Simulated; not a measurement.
input.yaml

```yaml
crystal:
  lattice:
    - [2.9056693092, 0.0, 0.0]
    - [-1.4528346546, 2.5163834368, 0.0]
    - [0.0, 0.0, 4.5676294004]
  atoms:
    - { symbol: Os, position: [0.3333333333, 0.6666666667, 0.25] }
    - { symbol: Os, position: [0.6666666667, 0.3333333333, 0.75] }
hamiltonian:
  xc: blyp
  pseudopotentials:
    kind: paw
    paw:
      Os: "pseudopotentials/Os.paw"
basis:
  ecutwfc: 420
  fft_grid_basis: typed
kpoints:
  mp_grid: { grid: [21, 21, 12], shift: [0, 0, 0] }
magnetization:
  spin_polarized: false
scf:
  occupations: { method: fermi_dirac, width: 0.1 }
output:
  stress: true
```

Output

```
Engine: dft, x86_64-unknown-linux-gnu
Pseudopotentials: kind: paw
Pseudopotential: Os, paw, valence charge 16, recommended cutoff 420 eV (normal) 
Functional definition: BLYP
  parameter beta = 0.0042
  parameter a = 0.04918
  parameter b = 0.132
  parameter c = 0.2533
  parameter d = 0.349
  exchange = b88_x(beta = beta)
  correlation = lyp_c(a = a, b = b, c = c, d = d)
Crystal: 2 atoms, lattice volume = 33.397 Å³
Basis set: ecut = 420 eV, 627 PW (Γ), exchange–correlation on 40×40×64 points (8 copies of the dense FFT grid, shifted against one another)
Bands: 20, of which v1, the nominal top of the filled ones, is band 16 counted from 1 (15 counted from 0)
Symmetry: 24 space group operations
Space group: P63/mmc (ITA 194), of the structure as read, at distance tolerance 3.2e-5 Å
k-points: 336 of 5292
Non-local potential: Os, projectors of the file, l = 0: 3, l = 1: 2, l = 2: 2, l = 3: 1
PAW form: soft (Blöchl's): semilocal exchange-correlation on the pseudo side does not see the compensation charge
PAW frozen core: Os, regenerated for the run's functional, and the local potential with it (the file was generated under x = pbe(κ = 0.804, μ = 0.2195149727645171), c = pbe(β = 0.06672455060314922))
PAW one-centre angular grid: Os, 590 points (default); XC on 64 Gauss nodes
Initial density: superposition of atomic densities (neutral atoms: chi_scale 0, normalization atom), corrected by the library's trained network
Initial wavefunctions: pseudopotential atomic-orbital guess
Functional: x = b88, c = lyp
SCF iter   1: F=—  HF=-22818.490453 eV  |F-HF|=—  |Δ(HF+E_count)|=         —  Δρ=1.04e-2  dr2=2.50e-2  ethr=1.77e-3  ⟨swp⟩=4.8  Hψ=59134  notcnv=0  defer=96
automatic band count: the SCF goes on with 24 bands, as 20 were too few: the levels above may hold too much charge
SCF iter   2: F=—  HF=-22818.492722 eV  |F-HF|=—  |Δ(HF+E_count)|=   2.27e-3  Δρ=6.55e-3  dr2=1.03e-2  ethr=7.80e-5  ⟨swp⟩=1.0  Hψ=10755  notcnv=0  defer=125
SCF iter   3: F=—  HF=-22818.493325 eV  |F-HF|=—  |Δ(HF+E_count)|=   6.03e-4  Δρ=4.64e-4  dr2=4.32e-5  ethr=3.23e-5  ⟨swp⟩=2.0  Hψ=10695  notcnv=0  defer=125
SCF iter   4: F=—  HF=-22818.493360 eV  |F-HF|=—  |Δ(HF+E_count)|=   3.50e-5  Δρ=1.23e-4  dr2=1.88e-6  ethr=1.35e-7  ⟨swp⟩=2.0  Hψ=10530  notcnv=0  defer=125
iter 5 did not close the SCF: its close was put off for the readings that it lacked (scf_convergence_deferred on its scf_iter line)
SCF iter   5: F=-22818.493363 eV  HF=-22818.493363 eV  |F-HF|=2.56e-9  |Δ(HF+E_count)|=   2.94e-6  Δρ=2.07e-5  dr2=8.42e-8  ethr=5.86e-9  ⟨swp⟩=2.0  Hψ=10503  notcnv=0  defer=125
SCF iter   6: F=-22818.493363 eV  HF=-22818.493363 eV  |F-HF|=3.07e-9  |Δ(HF+E_count)|=   2.76e-8  Δρ=3.71e-6  dr2=1.30e-9  ethr=2.63e-10  ⟨swp⟩=2.0  Hψ=25512  notcnv=0
SCF 1 converged in 6 iterations: F = -22818.493363 eV  dr2 = 1.30e-9
SCF converged after 6 iterations
Free energy (F): -22818.493363 eV
Harris-Foulkes:  -22818.493363 eV  (|F-HF|=3.07e-9)
Internal energy: -22818.438681 eV  (E = F + TS)
E sigma→0 (E₀):  -22818.466022 eV
Entropy (-TS):   -0.054682 eV (-27.341 meV/atom)
Fermi energy:    21.437345 eV
--- Per-component energies (eV) ---
  E_band       = -258.393914
  E_kinetic    = 1115.019612
  E_local      = -1921.669856  (includes V_loc(G=0)·N_el)
  E_nonlocal   = -7.479684
  E_hartree    = 761.386041
  E_xc         = -521.298364
  E_vxc        = -551.690797  (∫ρ·V_xc dr)
  E_paw        = -18080.225167  (= ΣΔE_a)
  E_vpaw       = -415.344245  (= ΣTr[D̂ρ^β])
  E_aug_tail   = -0.000137  (compensation charges beyond the density's cutoff)
  E_ewald      = -4164.481587
  E_core_change = 0.310460  (= ΣΔE_core)
  E_smearing   = -0.054682  (= −TS)
  E_closure    = 0.000000  (closes the sum)
  Σ components = -22818.493363   (vs F -22818.493363, Δ=0.00e0)
--- Stress (GPa, compression-positive) ---
      -28.786313      -0.000000       0.000000
        0.000000     -28.786313       0.000000
        0.000000       0.000000     -30.684168
  P = ⅓ Tr σ = -29.4189 GPa (-294.189 kbar)
```

Run time: the BLYP equation of state behind this (2 atoms in its input) took 22 s of wall time on one thread (processor not recorded). The program was a development build.
